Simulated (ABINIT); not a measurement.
The system is TePt.

```xyz
2
Lattice="0.0000 3.2450 3.2450 3.2450 0.0000 3.2450 3.2450 3.2450 0.0000" Properties=species:S:1:pos:R:3 pbc="T T T"
Pt    0.0000    0.0000    0.0000
Te    1.6225    1.6225    1.6225
```

Measurements of this composition are mostly on another form, of space group No. 166.

Base run:

```yaml
Program: ABINIT 10.8.3 (patched build)
Functional: PBEsol
Potentials_or_basis: JTH PAW PBE v2.0
Cutoff: 517 eV
k_mesh: 7 × 7 × 7
Occupations: fermi-dirac, width 0.05 eV
Spin: no spin polarisation
```

Its results: band gap on the k mesh none (metal or under the smearing width); pressure -12.6 GPa.

Q: The run is repeated on the same cell with these changes: functional from PBEsol to AM05. What comes out?

A: Band gap on the k mesh none (metal or under the smearing width); pressure -12.1 GPa.

Caveats: the PAW data sets were made with another functional, which shifts forces and pressure a little; spin-orbit coupling is left out, which moves the levels of the heavy elements.

Wall time of the runs with 2 atoms in the input: AM05 band structure, 90 s; PBEsol band structure, 91 s. They ran on one thread of Arm Neoverse V2. Launch command: `abinit run.abi > log 2>&1`. Each time covers all that its run computed. The hosts were shared with other jobs.
